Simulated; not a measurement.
## Zn started midway between two neighbours in rocksalt LiF, 65 atoms, charge +2

All numbers come from an electronic-structure code (PAW, plane waves, no spin–orbit coupling) at the single k point (¼, ¼, ¼) without its symmetry partners. The atoms were relaxed with PBEsol in a fixed cell; other functionals are single points on those atoms unless said otherwise. The valence top and gap of the host come from its small cell on a dense mesh, with the band extrema sought between the mesh points, lined up by the mean potential, PBEsol gap 9.05 eV, r²SCAN gap 10.20 eV. The charge correction uses an assumed dielectric constant of 9.0.

Relaxed structure:

```
F Li Zn
1.0
     8.01519    0.00000    0.00000
     0.00000    8.01519    0.00000
     0.00000    0.00000    8.01519
F Li Zn
32 32 1
Direct
  0.24777 0.00193 0.00219
  0.24718 0.00383 0.50201
  0.24720 0.50176 0.00413
  0.23828 0.50190 0.50211
  0.74547 0.99911 0.99941
  0.74594 0.00139 0.50483
  0.74593 0.50461 0.00162
  0.73938 0.49786 0.49826
  0.99913 0.25277 0.99942
  0.99687 0.25230 0.50480
  0.99636 0.75051 0.00220
  0.99443 0.75109 0.50201
  0.49368 0.25233 0.00159
  0.50040 0.25891 0.49826
  0.49649 0.75108 0.00414
  0.49635 0.75995 0.50228
  0.99913 0.99913 0.25302
  0.99635 0.00195 0.75074
  0.99675 0.50457 0.25255
  0.99444 0.50176 0.75137
  0.49368 0.00148 0.25258
  0.49649 0.00383 0.75135
  0.50065 0.49762 0.25925
  0.49632 0.50210 0.76019
  0.23920 0.25303 0.25325
  0.24905 0.25503 0.74946
  0.24910 0.74916 0.25528
  0.24879 0.74944 0.74968
  0.75991 0.23832 0.23852
  0.74528 0.25299 0.75944
  0.74522 0.75908 0.25327
  0.74328 0.74925 0.74950
  0.99721 0.00106 0.00133
  0.00006 0.99820 0.50168
  0.99997 0.50146 0.99851
  0.99459 0.50303 0.50327
  0.49680 0.99825 0.99848
  0.49524 0.00365 0.50326
  0.49527 0.50298 0.00387
  0.64120 0.35702 0.35780
  0.23939 0.25008 0.99548
  0.23434 0.24362 0.50354
  0.24465 0.75361 0.00191
  0.23299 0.76527 0.50327
  0.75075 0.24752 0.99969
  0.77759 0.22071 0.54194
  0.74818 0.75886 0.99551
  0.75463 0.76389 0.50361
  0.23939 0.99525 0.25031
  0.24465 0.00162 0.75387
  0.23425 0.50328 0.24389
  0.23300 0.50305 0.76556
  0.75077 0.99944 0.24775
  0.74818 0.99516 0.75921
  0.77723 0.54138 0.22111
  0.75464 0.50337 0.76414
  0.99878 0.24749 0.24773
  0.00312 0.25010 0.75922
  0.00301 0.75887 0.25033
  0.99666 0.75365 0.75391
  0.45689 0.22096 0.22102
  0.49493 0.24364 0.76411
  0.49495 0.76396 0.24391
  0.49525 0.76526 0.76555
  0.47819 0.52003 0.52025
```

Chemical potentials μ are those of reference phases of the elements at zero temperature by the same functional (the usual solids, diamond for C, grey Sn, and the molecules H2, N2, O2, F2, Cl2, Br2 and S8).

| functional | E(defect) − E(host) − Σ nμ + q·E_VBM (eV) | monopole (eV) | alignment (eV) | formation energy at E_F = VBM (eV) | moment (μB) | wall time, shared host |
| --- | --- | --- | --- | --- | --- | --- |
| PBEsol | -5.77 | 1.13 | 0.27 | -4.37 | 0 (no spin) | 60 s on 8 threads of Platinum 8259CL (relaxation) |
| r²SCAN | -6.84 | 1.13 | 0.29 | -5.42 | 0 (no spin) | 19 s on 8 threads of Platinum 8259CL |

Question: How does the monopole term follow by hand for this cubic cell?

Answer: q²·α·e²/(4πε₀)/(2εL) with the Madelung constant α = 2.837 and e²/4πε₀ = 14.40 eV·Å: 4 × 2.837 × 14.40 / (2 × 9.0 × 8.015) = 1.13 eV.

r²SCAN one-electron levels near the gap (the ten most localised at most), from the host's valence top, not corrected for the charge's images:

| level (eV) | spin | filling | atoms sharing it | element of the atom with most weight |
| --- | --- | --- | --- | --- |
| -0.02 | both | 2.00 | 17.2 | F |
| 0.06 | both | 2.00 | 16.9 | F |
| 0.06 | both | 2.00 | 18.4 | F |
| 0.10 | both | 2.00 | 10.8 | F |
| 0.22 | both | 2.00 | 19.6 | spread |
| 0.25 | both | 2.00 | 17.7 | F |
| 0.25 | both | 2.00 | 19.2 | F |
| 0.31 | both | 2.00 | 8.9 | Zn |
| 0.32 | both | 2.00 | 9.5 | Zn |
| 8.65 | both | 0.00 | 7.1 | Zn |

All elements are taken at their own reference at once; growth conditions shift these energies, within the limits that competing phases set.

One k point and a cell of this size can leave errors of several tenths of an eV in such numbers.

Hardware used for the timed runs behind this: 7 to 8 threads of Intel Xeon Platinum 8259CL (where recorded). Some machines were shared with other jobs. The program was a development build.
